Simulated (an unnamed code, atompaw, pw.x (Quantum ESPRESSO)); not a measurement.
**From atom to crystal: PAW (atompaw) potential for Ru (Z = 44)**

Ru, PAW, made with atompaw 4.2.0.5 (PBEsol, scalar-relativistic). Core [Ar] 3d10, reference 4s2 4p6 4d7 5s1 5p0. Waves: 4s (bound): rc 1.45 bohr; 5s (bound): rc 2.20 bohr; 4p (bound): rc 1.45 bohr; 5p (bound, empty): rc 2.20 bohr; 4d (bound): rc 2.20 bohr; 4d channel at 0.05 Ry: rc 2.20 bohr. Local part: bessel scheme, radius 1.80 bohr. Core correction: smooth core density matched at 1.60 bohr. Augmentation charge: sinc compensation charge, radius 1.70 bohr; PAW radius 2.20 bohr; waves and projectors: custom rrkj gramschmidtortho.

Crystal test: fcc Ru in pw.x 7.5, no spin, 15³ k-points, Fermi–Dirac smearing 0.01 Ry, cutoffs 85/850 Ry. The reference is all-electron LAPW (unnamed code) with the same functional, mesh and smearing; V0 and B0 come from Birch–Murnaghan fits to the pressures at five volumes. Errors are pseudo minus all-electron; Δ is the rms difference of the E(V) curves that follow from these fits, minima aligned, over ±6 % about the mean V0. Mesh and smearing are coarse, so the numbers serve the comparison and aren't converged zero-temperature values; the lattice is a test structure that the element need not adopt.

All-electron: a0 = 3.770 Å (V0 = 13.40 Å³/atom), B0 = 338.1 GPa.

Question: How far does the potential miss the all-electron equation of state?

Answer: mean pressure error (GPa): +3.39; a0 (Å): 3.782; a0 error (%): +0.32; B0 error (%): -0.0; Δ (meV/atom): 9.6.

| V (Å³/atom) | P all-electron (GPa) | P pseudo (GPa) |
| --- | --- | --- |
| 12.682 | 21.13 | 25.35 |
| 13.016 | 10.45 | 14.19 |
| 13.350 | 1.19 | 4.57 |
| 13.684 | -6.81 | -3.84 |
| 14.018 | -13.74 | -11.10 |

Question: At the middle volume, how do free energy and pressure move when the wave cutoff is lowered (ecutrho held at 850 Ry)?

Answer:

```csv
cutoff (Ry),shift of F (meV/atom),shift of P (GPa)
38,+94.7,-6.17
51,+43.8,-0.98
68,+5.0,-0.50
```

The run at the middle volume (120 k-points, 7 iterations) took about 14 s on one core of a shared host (AMD EPYC 9R45 96-Core Processor, 96 threads, 376 GiB, load 42).
